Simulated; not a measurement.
# Relaxing an invented In₂GaAs₃ structure

The calculation used an electronic-structure code, DFT PBE, scalar-relativistic, plane waves, PAW. Cutoff 420 eV, Gaussian smearing, Γ-centred meshes. Cell and atoms relax first on a coarse mesh, the cell is then made exact in the group found at 0.06 to 0.08 Å, and last on a converged mesh; the steps can't lower the symmetry of their start. No spin polarisation.

The guess for In₂GaAs₃ was proposed by analogy with related compounds (Cmc2_1, No. 36). Its size is a guess.

```yaml
crystal:
  lattice:
    - [6.28500, -3.63000, 0.00000]
    - [6.28500, 3.63000, 0.00000]
    - [0.00000, 0.00000, 6.84000]
  atoms:
    - { symbol: In, position: [0.50000, 0.16660, 0.50000] }
    - { symbol: In, position: [0.50000, 0.83340, 0.00000] }
    - { symbol: In, position: [0.83340, 0.50000, 0.50000] }
    - { symbol: In, position: [0.16660, 0.50000, 0.00000] }
    - { symbol: Ga, position: [0.16670, 0.83330, 0.50000] }
    - { symbol: Ga, position: [0.83330, 0.16670, 0.00000] }
    - { symbol: As, position: [0.16670, 0.83330, 0.12500] }
    - { symbol: As, position: [0.50000, 0.16660, 0.12500] }
    - { symbol: As, position: [0.50000, 0.83340, 0.62500] }
    - { symbol: As, position: [0.83330, 0.16670, 0.62500] }
    - { symbol: As, position: [0.83340, 0.50000, 0.12500] }
    - { symbol: As, position: [0.16660, 0.50000, 0.62500] }
```

Energies over the elements count from the elements' standard structures at the same level, with no fitted energy shifts.

Task: What does it relax into?

Result: The symmetry stays Cmc2_1 (No. 36). The volume per atom grows by 5.6 %, from 26.0 to 27.5 Å³. The shortest distance goes from 2.56 Å (Ga–As and In–As) to 2.49 Å (Ga–As). Conventional cell: a = 12.775 Å, b = 7.378 Å, c = 6.997 Å. Around In lie 4 As at 2.67–2.68 Å; Ga has 4 As at 2.49–2.52 Å; As on a site of symmetry m is surrounded by 2 Ga at 2.49–2.52 Å and 2 In at 2.68 Å; As on a site of symmetry 1 is surrounded by 1 Ga at 2.49 Å and 3 In at 2.67–2.68 Å.

```
CELL_PARAMETERS angstrom
6.38753 -3.68890 0.00000
6.38753 3.68890 0.00000
0.00000 0.00000 6.99660
ATOMIC_POSITIONS crystal
In 0.50513 0.16707 0.49942
In 0.49487 0.83293 0.99942
In 0.83293 0.49487 0.49942
In 0.16707 0.50513 0.99942
Ga 0.16083 0.83917 0.50097
Ga 0.83917 0.16083 0.00097
As 0.14971 0.85029 0.14156
As 0.51757 0.16604 0.11682
As 0.48243 0.83396 0.61682
As 0.85029 0.14971 0.64156
As 0.83396 0.48243 0.11682
As 0.16604 0.51757 0.61682
```

Task: Give its energy and gap.

Result:

| Property | Result |
| --- | --- |
| Energy over the elements | −0.27 eV/atom |
| Gap on the 6×6×6 mesh of the 12-atom cell | 0 eV (the bands meet within 0.015 eV) |

It lies below the elements, which doesn't yet make it stable against other compounds or structures.

The last run used Gaussian smearing of 0.10 eV. The zero gap may come from the functional, which often closes small gaps. The reference form of As is held partly by dispersion forces, which this level lacks. Symmetry constrained the relaxation, so the result can be a saddle point.

Of two of the runs behind this (PBE cell relaxation; inputs of 12 atoms), the shorter took 2.1 min of wall time and the longer 13 min, on one thread of Intel Xeon at 2.7 GHz. Launch command: `dft run input.yaml --threads 1 --pin off --max-ram 2560MiB --backend cpu --events-out ev --progress --plain --runs-dir out`. The hosts were shared with other jobs. The program was a development build.
